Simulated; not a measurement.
A generator proposed this cell of PdPtC₆N₆.

```
Pd Pt C N
1.0
     0.00000    5.11700    5.11700
     5.11700    0.00000    5.11700
     5.11700    5.11700    0.00000
Pd Pt C N
1 1 6 6
Direct
  0.50000 0.50000 0.50000
  0.00000 0.00000 0.00000
  0.81268 0.18732 0.18732
  0.18732 0.81268 0.18732
  0.18732 0.18732 0.81268
  0.18732 0.81268 0.81268
  0.81268 0.18732 0.81268
  0.81268 0.81268 0.18732
  0.69836 0.30164 0.30164
  0.30164 0.69836 0.30164
  0.30164 0.30164 0.69836
  0.30164 0.69836 0.69836
  0.69836 0.30164 0.69836
  0.69836 0.69836 0.30164
```

Theory: DFT PBE, scalar-relativistic, plane waves, PAW. Plane waves to 420 eV, a k mesh through Γ of 4×4×4 on the computed 14-atom cell and Gaussian smearing (0.10 eV); collinear spin from starting moments 1.0 1.0 0.0 0.0 0.0 0.0 0.0 0.0 0.0 0.0 0.0 0.0 0.0 0.0 μB.

Energies over the elements count from the elements' standard structures at the same level (N₂ as a molecule), with no fitted energy shifts.

Problem. How far from equilibrium is it?

Solution. The pressure is 10.2 GPa (it wants to expand), the largest force is 3.71 eV/Å, and the energy is +0.64 eV/atom against the elements. The shortest distance is 1.17 Å.

Problem. How much does it gain on relaxing, and where does it end?

Solution. Relaxing gains about 0.12 eV/atom in 11 ionic steps and ends at +0.513 eV/atom on the finer mesh. The symmetry stays Fm-3m (No. 225). The volume per atom grows by 15.9 %, from 19.1 to 22.2 Å³. The shortest distance goes from 1.17 Å (C–N) to 1.16 Å (C–N). Conventional cell: a = 10.750 Å. Pd has 6 N at 2.20 Å; Pt is surrounded by 6 C at 2.02 Å; around C lie 1 N at 1.16 Å and 1 Pt at 2.02 Å; N has 1 C at 1.16 Å and 1 Pd at 2.20 Å.

The last run used collinear spin, a 6×6×6 mesh for its 14-atom cell and Gaussian smearing of 0.02 eV. Spin–orbit coupling, which can matter for Pt, is left out. The reference form of C is held partly by dispersion forces, which this level lacks. The magnetic state reached may not be the lowest. The relaxation can't lower the symmetry of the start. Symmetry constrained the relaxation, so the result can be a saddle point.

Wall times with 14 atoms in the input, where recorded: PBE single point, 22 s; PBE cell relaxation (2 runs), 98 s to 2.2 min each. They ran on one thread of Intel Xeon Platinum 8488C (Sapphire Rapids). Launch command: `dft run input.yaml --threads 1 --pin off --max-ram 2560MiB --backend cpu --events-out ev --progress --plain --runs-dir out`. The times give a sense of scale, and aren't a controlled comparison. The hosts were shared, so the times are rough. The program was a development build.
